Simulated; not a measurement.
Two free-standing sheets computed with an electronic-structure code: WTe2 (2H monolayer, relaxed with r2SCAN, a = 3.560 Å); HfS2 (1T monolayer, relaxed with r2SCAN, a = 3.649 Å). Levels count from the vacuum; they are Kohn-Sham or hybrid levels of free sheets, without interface dipoles, strain from stacking or quasiparticle shifts. No magnetic order and no zero-point or thermal terms; whether a cell exists isn't addressed.

| level | WTe2 valence top (eV) | WTe2 conduction bottom (eV) | HfS2 valence top (eV) | HfS2 conduction bottom (eV) |
| --- | --- | --- | --- | --- |
| PBE | -4.72 | -3.70 | -6.41 | -5.06 |
| r2SCAN | -4.85 | -3.74 | -6.73 | -5.04 |
| HSE06 | -5.02 | -3.60 | -7.06 | -4.87 |
| HSE06+SOC | -4.65 | -3.62 | -6.97 | -4.86 |
| PBE0 | -5.34 | -3.29 | -7.40 | -4.53 |

Task: Work out the band offsets of the pair with HSE06+SOC.

Result: Valence offset: -4.65 − (-6.97) = 2.32 eV, with WTe2 on top. Conduction offset: |-3.62 − (-4.86)| = 1.24 eV, with HfS2 lower.

Task: Which type of alignment is that, and where do carriers collect?

Result: Type III: the conduction bottom of HfS2 lies 0.21 eV below the valence top of WTe2, so charge would flow and shift the levels. The levels disagree: PBE type III, r2SCAN type III, HSE06 type II, HSE06+SOC type III, PBE0 type II.

Task: What is the lattice mismatch?

Result: (3.649 − 3.560)/3.560 = +2.5 %, so a stack forms a moiré pattern or strains both layers.

Task: Do the edges of HfS2 straddle the water redox levels at pH 0, −4.44 and −5.67 eV?

Result: The conduction bottom, -4.86 eV, lies 0.42 eV below H⁺/H₂, and the valence top, -6.97 eV, 1.30 eV below O₂/H₂O: no.

Only the levels marked +SOC include spin-orbit coupling.

Run times: 7 of the runs behind this (inputs of 3 atoms) needed 9.7 to 48 s of wall time each (median 18 s), on 2 threads of AMD EPYC 7R13 (Zen 3), plus one NVIDIA H100 GPU for 5 of the runs. For example: r2SCAN relaxation, 9.7 s on one NVIDIA H100 GPU, with 2 threads; PBE0 single point, 28 s on one NVIDIA H100 GPU, with 2 threads. The times give a sense of scale, and aren't a controlled comparison. The hosts were shared, and the program was a development build.
